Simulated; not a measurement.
Molecular dynamics on a 2×2×1 supercell (16 atoms) of ZnCdTe2 (ordering on wurtzite), relaxed with r2SCAN. Forces come from PBE: constant energy and volume (NVE), velocities drawn at 600 K, steps of 1 fs. Spin polarisation is off, nuclei are classical, and the run is far too short for thermal averages. The structure comes from a prototype and may be hypothetical.

```yaml
crystal:
  lattice:
    - [8.922968997, -1.0e-10, 0.0]
    - [-4.4614844984, 7.7275178286, 0.0]
    - [0.0, 0.0, 7.3920711642]
  atoms:
    - { symbol: Zn, position: [0.1666666667, 0.3333333333, -0.0011183048] }
    - { symbol: Cd, position: [0.3333333333, 0.1666666667, 0.5055604899] }
    - { symbol: Te, position: [0.1666666667, 0.3333333333, 0.3575480498] }
    - { symbol: Te, position: [0.3333333333, 0.1666666667, 0.8880097651] }
    - { symbol: Zn, position: [0.1666666667, 0.8333333333, -0.0011183048] }
    - { symbol: Cd, position: [0.3333333333, 0.6666666667, 0.5055604899] }
    - { symbol: Te, position: [0.1666666667, 0.8333333333, 0.3575480498] }
    - { symbol: Te, position: [0.3333333333, 0.6666666667, 0.8880097651] }
    - { symbol: Zn, position: [0.6666666667, 0.3333333333, -0.0011183048] }
    - { symbol: Cd, position: [0.8333333333, 0.1666666667, 0.5055604899] }
    - { symbol: Te, position: [0.6666666667, 0.3333333333, 0.3575480498] }
    - { symbol: Te, position: [0.8333333333, 0.1666666667, 0.8880097651] }
    - { symbol: Zn, position: [0.6666666667, 0.8333333333, -0.0011183048] }
    - { symbol: Cd, position: [0.8333333333, 0.6666666667, 0.5055604899] }
    - { symbol: Te, position: [0.6666666667, 0.8333333333, 0.3575480498] }
    - { symbol: Te, position: [0.8333333333, 0.6666666667, 0.8880097651] }
kpoints:
  mp_grid: { grid: [3, 3, 2] }
hamiltonian:
  xc: pbe
scf:
  occupations: { method: fermi_dirac, width: 0.052 }
md:
  ensemble: nve
  temperature: 600
  timestep: 1.0
  n_steps: 40
  initial_velocities: maxwell_boltzmann
  seed: 7586
```

Command: `dft run input.yaml --threads 4 --pin off --max-ram 3686MiB --backend cpu --events-out ev --progress --plain --runs-dir out`. It ended after 7.6 min on 4 threads of Arm Neoverse N1 (shared host); peak host memory 2.3 GiB.

| step | t (fs) | T (K) | free energy F from step 0 (meV/atom) | kinetic energy (meV/atom) | largest force (eV/Å) |
| --- | --- | --- | --- | --- | --- |
| 0 | 0 | 600 | 0.0 | 72.7 | 0.03 |
| 1 | 1 | 599 | 0.1 | 72.6 | 0.06 |
| 2 | 2 | 598 | 0.2 | 72.5 | 0.11 |
| 3 | 3 | 596 | 0.5 | 72.2 | 0.17 |
| 4 | 4 | 593 | 0.8 | 71.9 | 0.22 |
| 5 | 5 | 589 | 1.3 | 71.4 | 0.27 |
| 6 | 6 | 585 | 1.8 | 70.9 | 0.32 |
| 7 | 7 | 580 | 2.4 | 70.3 | 0.37 |
| 8 | 8 | 574 | 3.1 | 69.6 | 0.42 |
| 9 | 9 | 568 | 3.9 | 68.8 | 0.47 |
| 10 | 10 | 560 | 4.8 | 67.9 | 0.52 |
| 11 | 11 | 552 | 5.8 | 66.9 | 0.57 |
| 12 | 12 | 544 | 6.8 | 65.9 | 0.62 |
| 13 | 13 | 535 | 7.9 | 64.8 | 0.67 |
| 14 | 14 | 525 | 9.1 | 63.6 | 0.73 |
| 15 | 15 | 514 | 10.4 | 62.3 | 0.79 |
| 16 | 16 | 504 | 11.7 | 61.0 | 0.84 |

The temperature goes from 600 K to 504 K in 16 fs. The conserved energy stays within 0.00 meV an atom. By the last step the atoms have moved 0.06 Å in the root mean square, the drift of the whole cell taken out, 0.10 Å at most. The job's limit cut the run after 16 of 40 steps.

Positions (Å) and forces (eV/Å) at step 16:
```
Zn  -0.042   2.622   0.015     0.233  -0.094  -0.086
Cd   2.203   1.282   3.710     0.308  -0.026   0.257
Te  -0.031   2.529   2.659     0.454   0.407  -0.237
Te   2.252   1.311   6.611    -0.292  -0.193  -0.358
Zn  -2.220   6.406   0.004    -0.010   0.160  -0.148
Cd  -0.028   5.124   3.714     0.140  -0.102   0.247
Te  -2.196   6.417   2.630    -0.360   0.136   0.147
Te   0.015   5.161   6.575    -0.064  -0.024  -0.197
Zn   4.426   2.553   0.001     0.354   0.165  -0.343
Cd   6.745   1.337   3.715    -0.737  -0.282   0.299
Te   4.440   2.649   2.587     0.080  -0.692   0.411
Te   6.755   1.286   6.578    -0.413  -0.085  -0.131
Zn   2.199   6.411   0.057     0.262   0.113  -0.260
Cd   4.452   5.109   3.723     0.016   0.504   0.123
Te   2.186   6.441   2.662     0.196   0.083   0.214
Te   4.486   5.161   6.546    -0.168  -0.071   0.062
```
